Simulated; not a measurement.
A plane-wave run on TlInSe₂

input.yaml

```yaml
crystal:
  lattice:
    - [-4.045237, 4.045237, 3.428527]
    - [4.045237, -4.045237, 3.428527]
    - [4.045237, 4.045237, -3.428527]
  atoms:
    - { symbol: Tl, position: [0.25, 0.25, 0.0] }
    - { symbol: Tl, position: [0.75, 0.75, 0.0] }
    - { symbol: Se, position: [0.68, 0.18, 0.86] }
    - { symbol: Se, position: [0.18, 0.32, 0.5] }
    - { symbol: Se, position: [0.32, 0.82, 0.14] }
    - { symbol: Se, position: [0.82, 0.68, 0.5] }
    - { symbol: In, position: [0.75, 0.25, 0.5] }
    - { symbol: In, position: [0.25, 0.75, 0.5] }
  symmetry: { tolerance: 0.0003 }
kpoints:
  mp_grid: { grid: [5, 5, 5], shift: [0, 0, 0] }
  band_path:
    path:
      - [0.0, 0.0, 0.0]
      - [0.0, 0.0, 0.5]
      - [-0.5, 0.5, 0.5]
      - [0.0, 0.0, 0.0]
      - [0.42958382, 0.42958382, -0.42958382]
      - [-0.42958382, 0.57041618, 0.42958382]
      - [-0.5, 0.5, 0.5]
      - [0.0, 0.0, 0.5]
      - [0.25, 0.25, 0.25]
      - [0.0, 0.5, 0.0]
      - [0.0, 0.0, 0.0]
    npoints: 6
magnetization:
  spin_polarized: false
scf:
  occupations: { method: fermi_dirac }
  lower_state_search: "off"
  max_iter: 200
hamiltonian:
  pseudopotentials: { kind: paw }
  xc: r2scan
basis:
  ecutwfc: 500
  fft_grid_basis: typed
output:
  forces: true
  stress: true
  eigenvalues: true
  bader: true
  populations: true
  elf: true
  write_potential: true
  volumetric_format: npy
  dos:
    e_range: [-12, 8]
    de: 0.05
    projected: { site_lists: { In: [In], Se: [Se], Tl: [Tl] } }
checkpoint:
  read: saved_state
```

The saved state is an earlier solution for the same cell, perhaps on another mesh. 

Parts of the output:

```
Pseudopotentials: kind: paw
Pseudopotential: Tl, paw, valence charge 13, recommended cutoff 500 eV (meta_gga), Tl.paw
Pseudopotential: Se, paw, valence charge 16, recommended cutoff 500 eV (meta_gga), Se.paw
Pseudopotential: In, paw, valence charge 13, recommended cutoff 500 eV (meta_gga), In.paw
Functional definition: r2SCAN
  exchange = r2scan_x(k0 = k0, k1 = k1, a1 = a1)
  correlation = r2scan_c
Crystal: 8 atoms, lattice volume = 224.417 Å³
Basis set: ecut = 500 eV, 5697 PW (Γ), exchange–correlation on 200×200×200 points (64 copies of the dense FFT grid, shifted against one another)
Bands: 70, of which v1, the nominal top of the filled ones, is band 58 counted from 1 (57 counted from 0)
Symmetry: 16 space group operations
Space group: I4/mcm (ITA 140), of the structure as read, at distance tolerance 1.8e-3 Å
k-points: 18 of 125
Initial density: read from a saved state, or passed on in memory by an earlier SCF of this step, an earlier step, the calling program or the single point that the run made first
Functional: x = r2scan, c = r2scan; τ floored in thin density (d = 2e-4 eV/Å³)
SCF iter   1: F=-56058.5895 eV  Δρ=5.05e-4  dr2=4.02e-4  dr2_τ=9.64e-5
SCF iter   2: F=-56058.5897 eV  Δρ=2.71e-4  dr2=1.05e-4  dr2_τ=8.55e-6
SCF iter   3: F=-56058.5897 eV  Δρ=6.27e-5  dr2=1.00e-5  dr2_τ=4.93e-7
SCF iter   4: F=-56058.5896 eV  Δρ=2.06e-5  dr2=1.03e-6  dr2_τ=4.52e-8
SCF iter   5: F=-56058.5896 eV  Δρ=5.91e-6  dr2=6.57e-8  dr2_τ=3.64e-9
Free energy (F): -56058.5896 eV
Harris-Foulkes:  -56058.5896 eV  (|F-HF|=8.57e-8)
Internal energy: -56058.5893 eV  (E = F + TS)
E sigma→0 (E₀):  -56058.5894 eV
Entropy (-TS):   -0.0004 eV (-0.047 meV/atom)
Fermi energy:    8.2518 eV
--- Per-component energies (eV) ---
  E_band       = -1732.4296
  E_kinetic    = 1623.6924
  E_local      = -14326.9015  (includes V_loc(G=0)·N_el)
  E_nonlocal   = -1007.4859
  E_hartree    = 6611.3465
  E_xc         = -1231.9038
  E_vxc        = -947.7452  (∫ρ·V_xc dr)
  E_paw        = -36451.6328  (= ΣΔE_a)
  E_vpaw       = -355.7621  (= ΣTr[D̂ρ^β])
  E_aug_tail   = -0.0008  (compensation charges beyond the density's cutoff)
  E_vtau       = 59.0826  (kinetic-family band-sum trace: ∫τ·v_τ [+ j·A + Jᵃ·Aᵃ] dr)
  E_ewald      = -11272.6549
  E_core_change = -3.0485  (= ΣΔE_core)
  E_smearing   = -0.0004  (= −TS)
--- Forces (eV/Å), atoms counted from 1 ---
  atom   1  Tl     0.0000     0.0000     0.0000
  atom   2  Tl     0.0000     0.0000     0.0000
  atom   3  Se    -0.5173    -0.5173     0.0000
  atom   4  Se     0.5173    -0.5173     0.0000
  atom   5  Se     0.5173     0.5173     0.0000
  atom   6  Se    -0.5173     0.5173     0.0000
  atom   7  In     0.0000     0.0000     0.0000
  atom   8  In     0.0000     0.0000     0.0000
--- Stress (GPa, compression-positive) ---
       -0.9148       0.0000       0.0000
        0.0000      -0.9148       0.0000
        0.0000       0.0000      -0.7381
  P = ⅓ Tr σ = -0.8559 GPa (-8.559 kbar)
--- Löwdin populations: 8 sites ---
  site symbol       q [e]
     0     Tl     12.8090
     1     Tl     12.8090
     2     Se     16.2914
     3     Se     16.2914
     4     Se     16.2914
     5     Se     16.2914
     6     In     12.5119
     7     In     12.5119
  spilling = 0.0017 (of n_electrons = 116.0000)
--- Bader charges: 8 sites ---
  site symbol  charge [e]  shift [e]
     0     Tl      0.5733     0.0000
     1     Tl      0.5733     0.0000
     2     Se     -0.8371     0.0011
     3     Se     -0.8371     0.0011
     4     Se     -0.8371     0.0011
     5     Se     -0.8371     0.0011
     6     In      1.1009     0.0022
     7     In      1.1009     0.0022
```

Total energies depend on the potentials used, so only differences within one code and one set of settings carry meaning.

Origin: a known structure type with other elements, at an estimated volume, so it need not be a known compound.

Run time: the run behind this (8 atoms in its input) took 2.2 min of wall time on one thread (processor not recorded). The program was a development build.
